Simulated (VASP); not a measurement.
Runs of VASP 6.6.1 on TaSe2. The cell holds a sheet with vacuum, 3 atoms: a = 3.409 Å, b = 3.409 Å, c = 19.340 Å, α = 90.00°, β = 90.00°, γ = 120.00°. The cell was built by a generator and needn't be a form met in nature.

```tsv
task	level	spin	cell	k mesh	cutoff (eV)	dipole correction	grid for exact exchange (PRECFOCK)	screening parameter	gap on the mesh (eV)	largest force (eV/Å)	work function (eV)
work function	PBEsol	off	P-6m2, 64.88 Å³/atom	12 × 12 × 1	520	yes	-	-	none	0.04	5.43
work function	PBEsol	non-collinear, zero start, SOC	P-6m2, 64.88 Å³/atom	12 × 12 × 1	520	yes	-	-	-	0.07	(a)
relaxation of cell and atoms	PBEsol+D4	off	relaxed	12 × 12 × 1	600	no	-	-	none	-	-
work function	HSE06	off	P-6m2, 64.88 Å³/atom	6 × 6 × 1	520	yes	Fast	0.2 1/A	none	0.07	5.45
```

Alike in all rows: potentials or basis VASP PAW PBE potentials, release 64 (Se, Ta_pv); smearing gaussian 0.08 eV.

Problem. Estimate the missing entries.

Solution. (a) 5.38.

Caveats: the PAW data sets were made with another functional, which shifts forces and pressure a little.

A k mesh can miss the band edges, and rows without SOC leave out spin-orbit coupling on Se, Ta.

A gap of «none» marks a metal or a gap under the smearing width.

Timing: 4 timed runs behind this needed 32 s to 3.5 min of wall time each, on 4 MPI ranks of Intel Xeon Platinum 8488C (Sapphire Rapids). Among them: PBEsol+D4 cell relaxation, 99 s. Launch command of the longest: `mpirun -np 4 vasp_ncl > vasp.out`. The hosts were shared with other jobs.
